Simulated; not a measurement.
# A series in volume scale on TiAs

Periodic Kohn-Sham DFT of a crystal at fixed atoms, scaled to volume_scale times the given cell; pressure positive in compression, energy less spherical unpolarised free atoms, largest_vzz the field gradient of largest size among the nuclei. The results are calculated, by an electronic-structure code.

The cell before it is scaled or strained (space group Pm-3m, No. 221):
```
CELL_PARAMETERS angstrom
3.19510 0.00000 0.00000
0.00000 3.19510 0.00000
0.00000 0.00000 3.19510
ATOMIC_POSITIONS crystal
Ti 0.00000 0.00000 0.00000
As 0.50000 0.50000 0.50000
```

Settings of every row: method all-electron LAPW; functional PBE; relativity scalar; k mesh 12x12x12; filling fermi-dirac; smearing width 0.03 eV; basis error target 0.25 meV/atom; nucleus gaussian.

Atom start moment: 0 on all atoms.

Limits: the cell comes from a prototype or a list of computed structures and needn't be the stable phase.

| row | volume scale | V (Å³/atom) | energy less free atoms (eV/atom) | pressure (GPa) |
| --- | --- | --- | --- | --- |
| 1 | 0.9405 | 15.338 | -6.2441 | 8.41 |
| 2 | 0.97 | 15.82 | -6.2624 | 3.91 |
| 3 | 1 | 16.309 | ? | ? |
| 4 | 1.03 | 16.798 | -6.263 | -3.343 |
| 5 | 1.06 | 17.287 | -6.2483 | -6.203 |

Question: what energy less free atoms should row 3 give?

Worked fit of energy less free atoms. Take u = (V_r/V)^(2/3) − 1 with V_r = 16.309 Å³ an atom, which is twice the finite (Eulerian) strain; such expansions in the strain, on which the Birch-Murnaghan equation of state is built, carry the rest volume and the bulk modulus. The shown rows have u = 0.04177, 0.0205, -0.0195, -0.03808. Least squares give energy less free atoms = −6.26822 + 0.0016 × u + 13.781 × u² eV/atom; a straight line predicts inner rows, each left out in turn, worse (root mean square 0.013 against 2.1e-05 eV/atom). All shown rows lie on it to the printed digit. Its lowest point lies at u = -0.0001, or V = 16.31 Å³ an atom, and the curvature there gives the bulk modulus at fixed shape and fractions, B = (4/9)(1 + u)² E″(u)/V = 120 GPa. The withheld row has u = 0, so the fit gives −6.26822 + 0.0016 × (0) + 13.781 × (0)² = -6.2682 eV/atom.

The calculation gave -6.2683 eV/atom. The fit lies 0.0001 eV/atom (0.41 % of the column's range) above it, one unit of the last digit.

The other values of row 3: pressure 0 GPa.

Cost: 5 timed runs behind this (inputs of 2 atoms) took 32 to 47 s of wall time each (median 35 s), on one thread of Arm Neoverse N1. Launch command: `dft run input.yaml --threads 1 --pin off --max-ram 2048MiB --backend cpu --events-out ev --progress --plain --runs-dir out`. The hosts were shared with other jobs. The program was a development build.
